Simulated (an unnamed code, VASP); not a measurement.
**H10CO6 in VASP and in the unnamed code**

```xyz
17
Lattice="5.4815 0.0000 0.0000 0.0000 5.4815 0.0000 0.0000 0.0000 5.4815" Properties=species:S:1:pos:R:3 pbc="T T T"
O     0.5652    4.3347    4.0486
O     2.6588    0.1529    2.8156
O     1.9700    3.5080    1.2323
O     3.9292   -0.0404    5.2914
O     5.6731    0.7828    1.3938
O     4.4071    2.4069    2.3075
H     1.2204    4.9489    3.6604
H     0.1797    3.8990    3.2718
H     2.9439    0.9735    2.3925
H     2.4459   -0.4791    2.0934
H     2.8628    3.1282    1.1977
H     1.7081    3.6888    0.3166
H     3.3051    0.3732    4.6749
H     4.5947   -0.4830    4.7057
H     4.8820    0.6052    0.7651
H     6.2352    1.8289    2.9896
C     5.4269    1.7272    2.2450
```

Alike in both runs: functional r2SCAN; dispersion D3(BJ); k mesh 1 × 1 × 1; occupations fermi-dirac, width 0.02 eV; no spin polarisation.

The unnamed code relaxed the structure, and its values are those at the end. VASP's run is a single point on that final structure, the one shown.

|  | VASP | unnamed code |
| --- | --- | --- |
| version | VASP 6.6.1 | unnamed code |
| potentials or method | VASP PAW PBE potentials, release 64 (O, H, C) | scalar-relativistic, plane waves, PAW |
| plane-wave cutoff (eV) | 520 | 500 |
| valence electrons in the cell | 50 | 50 |

```csv
,VASP,unnamed code,unnamed code less VASP
rms of the force components (eV/Å),0.138,0.102,-0.0358
dispersion energy (meV/atom),-20.3,-20.3,-0.01
```

The unnamed code warned: «dispersion_damping_borrowed».

Caveats: the standard files for N, O and F lose accuracy on very short bonds; the PAW data sets were made with another functional, which shifts forces and pressure a little (VASP). r2SCAN opens gaps a little over a GGA but as a rule still falls short of measured ones.

How long it took:

|  | VASP | unnamed code |
| --- | --- | --- |
| wall time | not given | 108 s |
| run on | 1 core | 1 thread |
| processor | Intel Xeon Platinum 8488C (Sapphire Rapids) | Arm Neoverse V1 |
| launch command | `mpirun -np 1 vasp_gam > vasp.out` | `dft run input.yaml --threads 1 --pin off --max-ram 3072MiB --backend cpu --events-out ev --progress --plain --runs-dir out` |

Each run was timed once on a host shared with other jobs, which can slow it. The unnamed code's time covers its whole relaxation, of 14 steps. The unnamed code was a development build. These times show the scale of the cost.
